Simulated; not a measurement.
Method: DFT PBE, scalar-relativistic, plane waves, PAW. All cells share a 420 eV cutoff and Γ-centred k meshes spaced at most about 0.3 Å⁻¹ (about 0.25 or finer for metals, 2π included). No spin polarisation.

Temperature and zero-point effects are left out.

Question: Order these relaxed structures of Hf7Cl by energy, lowest first, with the energy over the lowest of them.
A.

```cif
data_structure
_symmetry_space_group_name_H-M 'P4/mmm'
_symmetry_Int_Tables_number 123
_cell_length_a 6.4808
_cell_length_b 6.4808
_cell_length_c 4.2348
_cell_angle_alpha 90.000
_cell_angle_beta 90.000
_cell_angle_gamma 90.000
_cell_volume 177.87
loop_
_atom_site_label
_atom_site_type_symbol
_atom_site_symmetry_multiplicity
_atom_site_Wyckoff_symbol
_atom_site_fract_x
_atom_site_fract_y
_atom_site_fract_z
_atom_site_occupancy
Hf1 Hf 2 e 0.00000 0.50000 0.50000 1
Hf2 Hf 4 j 0.74301 0.74301 0.00000 1
Hf3 Hf 1 d 0.50000 0.50000 0.50000 1
Cl1 Cl 1 b 0.00000 0.00000 0.50000 1
```

B.

```cif
data_structure
_symmetry_space_group_name_H-M 'P-6m2'
_symmetry_Int_Tables_number 187
_cell_length_a 3.2161
_cell_length_b 3.2161
_cell_length_c 19.3039
_cell_angle_alpha 90.000
_cell_angle_beta 90.000
_cell_angle_gamma 120.000
_cell_volume 172.92
loop_
_atom_site_label
_atom_site_type_symbol
_atom_site_symmetry_multiplicity
_atom_site_Wyckoff_symbol
_atom_site_fract_x
_atom_site_fract_y
_atom_site_fract_z
_atom_site_occupancy
Hf1 Hf 2 h 0.33333 0.66667 0.89138 1
Hf2 Hf 2 h 0.33333 0.66667 0.63052 1
Hf3 Hf 1 b 0.00000 0.00000 0.50000 1
Hf4 Hf 2 g 0.00000 0.00000 0.23653 1
Cl1 Cl 1 a 0.00000 0.00000 0.00000 1
```

Answer: B (0 meV/atom), A (273 meV/atom). Forms: B P-6m2; A P4/mmm. Counting Hf atoms around Cl (those within 1.25 times the shortest such distance or 1.15 times the sum of covalent radii, 1.27 where that leaves under three): B has Cl 6; A has Cl 12. Both come from invented guesses.

These runs have no spin–orbit coupling, which can matter for Hf. A magnetic state wasn't ruled out in cells without spin, among them P-6m2, P4/mmm. Cells relaxed within their symmetry can be saddle points. Some candidate types were left out of the draw beforehand, so a known form may be missing.
